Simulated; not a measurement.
input.yaml

```yaml
crystal:
  lattice:
    - [2.6338841642, 0.0, 0.0]
    - [-1.3169420821, 2.2810105968, 0.0]
    - [0.0, 0.0, 4.4057319834]
  atoms:
    - { symbol: Pd, position: [0.3333333333, 0.6666666667, 0.25], spin: 0.44 }
    - { symbol: Pd, position: [0.6666666667, 0.3333333333, 0.75], spin: 0.44 }
hamiltonian:
  xc: r2scan
  pseudopotentials:
    kind: paw
    paw:
      Pd: "pseudopotentials/Pd.paw"
basis:
  ecutwfc: 500
  fft_grid_basis: typed
kpoints:
  mp_grid: { grid: [15, 15, 8], shift: [0, 0, 0] }
magnetization:
  spin_polarized: true
scf:
  occupations: { method: fermi_dirac, width: 0.05 }
  lower_state_search: "off"
output:
  stress: true
```

Output

```
Engine: dft, x86_64-unknown-linux-gnu
Pseudopotentials: kind: paw
Pseudopotential: Pd, paw, valence charge 18, recommended cutoff 500 eV (meta_gga) 
Functional definition: r2SCAN
  parameter k0 = 0.174
  parameter k1 = 0.065
  parameter a1 = 4.9479
  exchange = r2scan_x(k0 = k0, k1 = k1, a1 = a1)
  correlation = r2scan_c
Crystal: 2 atoms, lattice volume = 26.469 Å³
Basis set: ecut = 500 eV, 701 PW (Γ), exchange–correlation on 80×80×144 points (64 copies of the dense FFT grid, shifted against one another)
Bands: 23, of which v1, the nominal top of the filled ones, is band 18 counted from 1 (17 counted from 0)
Symmetry: 24 space group operations
Space group: P63/mmc (ITA 194), of the structure as read, at distance tolerance 3.0e-5 Å
Magnetic group: BNS 194.263 (UNI 1493), of the structure as read, at distance tolerance 3.0e-5 Å
k-points: 135 of 1800
Non-local potential: Pd, projectors of the file, l = 0: 2, l = 1: 2, l = 2: 2, l = 3: 1
PAW form: soft (Blöchl's): semilocal exchange-correlation on the pseudo side does not see the compensation charge
PAW frozen core: Pd, regenerated for the run's functional (the file was generated under x = pbe(κ = 0.804, μ = 0.2195149727645171), c = pbe(β = 0.06672455060314922))
PAW one-centre angular grid: Pd, 590 points (default); XC on 160 Gauss nodes
Initial density: superposition of atomic densities (chi_scale 0.1, normalization cell)
Starting moments: Σ|m| = 0.88 μB on 2 of 2 sites
Initial wavefunctions: pseudopotential atomic-orbital guess
Functional: x = r2scan, c = r2scan; τ floored in thin density (d = 2e-4 eV/Å³)
SCF iter   1: F=-13969.365912 eV  HF=-13972.080866 eV  |F-HF|=2.71e0  |Δ(HF+E_count)|=         —  Δρ=6.73e-2 (↑6.73e-2 ↓6.13e-2)  dr2=4.11e0  dr2_τ=1.24e-2  dr2_m=1.11e-2  M=0.711 μB ∫|m|=0.725 μB  β_m=0.30  ethr=3.10e-3  ⟨swp⟩=5.5  Hψ=26924  notcnv=0
spin=Collinear: Kerker preconditioning applied to the charge; magnetization (m = ρ↑ − ρ↓) channel mixes plain (no charge-response kernel on spin).
SCF iter   2: F=-13970.574630 eV  HF=-13971.324356 eV  |F-HF|=7.50e-1  |Δ(HF+E_count)|=   7.57e-1  Δρ=3.97e-2 (↑3.97e-2 ↓3.82e-2)  dr2=1.50e0  dr2_τ=1.98e-2  dr2_m=5.32e-3  M=0.711 μB ∫|m|=0.740 μB  β_m=0.30  ethr=3.10e-3  ⟨swp⟩=2.9  Hψ=13384  notcnv=0  defer=109  κ⁻¹=1.0e0(r=1)
SCF iter   3: F=-13971.120198 eV  HF=-13971.045435 eV  |F-HF|=7.48e-2  |Δ(HF+E_count)|=   2.79e-1  Δρ=1.42e-2 (↑1.05e-2 ↓1.42e-2)  dr2=7.00e-2  dr2_τ=8.36e-3  dr2_m=2.68e-3  M=0.721 μB ∫|m|=0.757 μB  β_m=0.30  ethr=3.10e-3  ⟨swp⟩=2.1  Hψ=11089  notcnv=0  defer=109  κ⁻¹=1.2e-3(r=2)
SCF iter   4: F=-13971.116331 eV  HF=-13971.130437 eV  |F-HF|=1.41e-2  |Δ(HF+E_count)|=   8.50e-2  Δρ=6.50e-3 (↑6.50e-3 ↓6.02e-3)  dr2=2.55e-2  dr2_τ=5.10e-4  dr2_m=1.56e-3  M=0.726 μB ∫|m|=0.766 μB  β_m=1.00  ethr=1.95e-4  ⟨swp⟩=2.9  Hψ=14644  notcnv=0  defer=118  κ⁻¹=1.8e-5(r=3)
SCF iter   5: F=-13971.126585 eV  HF=-13971.128691 eV  |F-HF|=2.11e-3  |Δ(HF+E_count)|=   1.75e-3  Δρ=3.29e-3 (↑2.00e-3 ↓3.29e-3)  dr2=5.53e-3  dr2_τ=2.88e-4  dr2_m=2.79e-4  M=0.735 μB ∫|m|=0.792 μB  β_m=1.00  ethr=7.09e-5  ⟨swp⟩=2.0  Hψ=12282  notcnv=0  defer=118  κ⁻¹=1.0e-5(r=4)
SCF iter   6: F=-13971.128942 eV  HF=-13971.129704 eV  |F-HF|=7.62e-4  |Δ(HF+E_count)|=   1.01e-3  Δρ=1.97e-3 (↑1.97e-3 ↓8.50e-4)  dr2=1.55e-3  dr2_τ=6.96e-5  dr2_m=1.27e-4  M=0.747 μB ∫|m|=0.810 μB  β_m=1.00  ethr=1.54e-5  ⟨swp⟩=2.0  Hψ=13032  notcnv=0  defer=118  κ⁻¹=1.7e-6(r=5)
SCF iter   7: F=-13971.129095 eV  HF=-13971.129892 eV  |F-HF|=7.97e-4  |Δ(HF+E_count)|=   1.88e-4  Δρ=1.69e-3 (↑1.11e-3 ↓1.69e-3)  dr2=1.60e-3  dr2_τ=4.00e-5  dr2_m=2.82e-5  M=0.754 μB ∫|m|=0.819 μB  β_m=1.00  ethr=4.30e-6  ⟨swp⟩=2.0  Hψ=13100  notcnv=0  defer=118  κ⁻¹=5.7e-7(r=6)
SCF iter   8: F=-13971.129898 eV  HF=-13971.129603 eV  |F-HF|=2.95e-4  |Δ(HF+E_count)|=   2.90e-4  Δρ=3.42e-4 (↑1.44e-4 ↓3.42e-4)  dr2=1.87e-5  dr2_τ=7.70e-6  dr2_m=1.18e-5  M=0.759 μB ∫|m|=0.825 μB  β_m=1.20  ethr=4.30e-6  ⟨swp⟩=2.2  Hψ=10142  notcnv=0  defer=118
Mixer restart at iter 8: flushing history
spin-set hold released at iteration 8 (site moments contracting): the magnetisation degrees of freedom join the quasi-Newton model from the next iteration; the mixer history was flushed
SCF iter   9: F=-13971.129914 eV  HF=-13971.129720 eV  |F-HF|=1.94e-4  |Δ(HF+E_count)|=   1.17e-4  Δρ=2.16e-4 (↑8.41e-5 ↓2.16e-4)  dr2=1.26e-5  dr2_τ=5.52e-7  dr2_m=3.25e-6  M=0.762 μB ∫|m|=0.829 μB  β_m=1.20  ethr=5.19e-8  ⟨swp⟩=2.3  Hψ=9969  notcnv=0  defer=118  κ⁻¹=1.0e0(r=1)
SCF iter  10: F=-13971.129932 eV  HF=-13971.129857 eV  |F-HF|=7.49e-5  |Δ(HF+E_count)|=   1.38e-4  Δρ=8.64e-5 (↑6.54e-5 ↓8.64e-5)  dr2=2.05e-6  dr2_τ=1.05e-7  dr2_m=6.12e-7  M=0.766 μB ∫|m|=0.834 μB  β_m=1.20  ethr=3.49e-8  ⟨swp⟩=2.2  Hψ=10917  notcnv=0  defer=118  κ⁻¹=3.3e-1(r=2)
SCF iter  11: F=-13971.129938 eV  HF=-13971.129915 eV  |F-HF|=2.26e-5  |Δ(HF+E_count)|=   5.76e-5  Δρ=5.46e-5 (↑5.46e-5 ↓5.08e-5)  dr2=8.19e-7  dr2_τ=2.83e-8  dr2_m=2.03e-7  M=0.768 μB ∫|m|=0.837 μB  β_m=1.20  ethr=5.70e-9  ⟨swp⟩=2.0  Hψ=10983  notcnv=0  defer=118  κ⁻¹=5.9e-3(r=3)
SCF iter  12: F=-13971.129940 eV  HF=-13971.129939 eV  |F-HF|=9.56e-7  |Δ(HF+E_count)|=   2.44e-5  Δρ=3.36e-5 (↑3.36e-5 ↓1.94e-5)  dr2=1.89e-7  dr2_τ=9.99e-9  dr2_m=5.13e-8  M=0.771 μB ∫|m|=0.840 μB  β_m=1.20  ethr=2.28e-9  ⟨swp⟩=2.0  Hψ=11022  notcnv=0  defer=118  κ⁻¹=1.5e-3(r=4)
SCF iter  13: F=-13971.129941 eV  HF=-13971.129940 eV  |F-HF|=4.18e-7  |Δ(HF+E_count)|=   8.02e-7  Δρ=1.06e-5 (↑1.06e-5 ↓8.14e-6)  dr2=3.20e-8  dr2_τ=1.31e-9  dr2_m=2.30e-9  M=0.772 μB ∫|m|=0.842 μB  β_m=1.20  ethr=2.78e-10  ⟨swp⟩=4.0  Hψ=19548  notcnv=0  κ⁻¹=1.1e-4(r=5)
SCF iter  14: F=-13971.129941 eV  HF=-13971.129940 eV  |F-HF|=2.29e-7  |Δ(HF+E_count)|=   2.06e-7  Δρ=5.16e-6 (↑5.16e-6 ↓4.91e-6)  dr2=1.16e-8  dr2_τ=3.16e-10  dr2_m=1.88e-10  M=0.772 μB ∫|m|=0.842 μB  β_m=1.20  ethr=8.89e-11  ⟨swp⟩=3.0  Hψ=17113  notcnv=0  κ⁻¹=7.2e-5(r=6)
iter 15 did not close the SCF: its close was put off for a magnetic moment that had not settled (scf_convergence_deferred on its scf_iter line)
SCF iter  15: F=-13971.129941 eV  HF=-13971.129941 eV  |F-HF|=8.30e-8  |Δ(HF+E_count)|=   1.48e-7  Δρ=3.81e-6 (↑3.81e-6 ↓3.26e-6)  dr2=2.20e-9  dr2_τ=1.57e-10  dr2_m=1.28e-9  M=0.772 μB ∫|m|=0.842 μB  β_m=1.20  ethr=3.23e-11  ⟨swp⟩=3.0  Hψ=17154  notcnv=0  κ⁻¹=5.9e-5(r=7)
SCF iter  16: F=-13971.129941 eV  HF=-13971.129941 eV  |F-HF|=1.82e-8  |Δ(HF+E_count)|=   7.31e-8  Δρ=1.87e-6 (↑1.63e-6 ↓1.87e-6)  dr2=4.93e-10  dr2_τ=2.31e-11  dr2_m=2.22e-10  M=0.772 μB ∫|m|=0.842 μB  ethr=6.12e-12  ⟨swp⟩=1.0  Hψ=18363  notcnv=0
SCF 1 converged in 16 iterations: F = -13971.129941 eV  dr2 = 4.93e-10
this state was not tested for a lower state beside it, because the mixer in use, unlike msr1, does not test its closes by its own steps (another_mixer; see scf.mixing.algorithm and scf.lower_state_search)
SCF converged after 16 iterations
Magnetization: 0.7718 μB (18.3859 up, 17.6141 down)
Absolute magnetization: 0.8417 μB (∫|ρ↑−ρ↓|, with the PAW one-centre terms)
Spin contamination: 0.0035 ħ² per cell (⟨S²⟩ above its minimum at these occupations)
Per-site moments (μB) at R_I (Å): [(0.4015361669449637, 1.0864772177270834), (0.4015361669449636, 1.0864772177270834)]
Free energy (F): -13971.129941 eV
Harris-Foulkes:  -13971.129941 eV  (|F-HF|=1.82e-8)
Internal energy: -13971.108415 eV  (E = F + TS)
E sigma→0 (E₀):  -13971.119178 eV
Entropy (-TS):   -0.021525 eV (-10.763 meV/atom)
Fermi energy:    22.699673 eV
--- Per-component energies (eV) ---
  E_band       = -213.921292
  E_kinetic    = 1037.681664
  E_local      = -3201.969264  (includes V_loc(G=0)·N_el)
  E_nonlocal   = 435.463076
  E_hartree    = 1323.082497
  E_xc         = -323.429792
  E_vxc        = -469.178355  (∫ρ·V_xc dr)
  E_paw        = -7544.852033  (= ΣΔE_a)
  E_vpaw       = -696.458642  (= ΣTr[D̂ρ^β])
  E_aug_tail   = 0.000223  (compensation charges beyond the density's cutoff)
  E_vtau       = 34.375271  (kinetic-family band-sum trace: ∫τ·v_τ [+ j·A + Jᵃ·Aᵃ] dr)
  E_ewald      = -5696.180613
  E_core_change = -0.904173  (= ΣΔE_core)
  E_smearing   = -0.021525  (= −TS)
  E_closure    = -0.000000  (closes the sum)
  Σ components = -13971.129941   (vs F -13971.129941, Δ=0.00e0)
--- Stress (GPa, compression-positive) ---
       33.323947       0.000000       0.000000
       -0.000000      33.323947       0.000000
        0.000000       0.000000      31.386924
  P = ⅓ Tr σ = 32.6783 GPa (326.783 kbar)
```

Command:

```sh
dft run input.yaml --threads 1 --pin off --max-ram 3584MiB --backend cpu --events-out ev --progress --plain --runs-dir out
```

On 1 thread of Intel(R) Xeon(R) Platinum 8259CL CPU @ 2.50GHz (Skylake/Cascade Lake) (shared host) this took about 46 s of wall time and 46 s of CPU time.
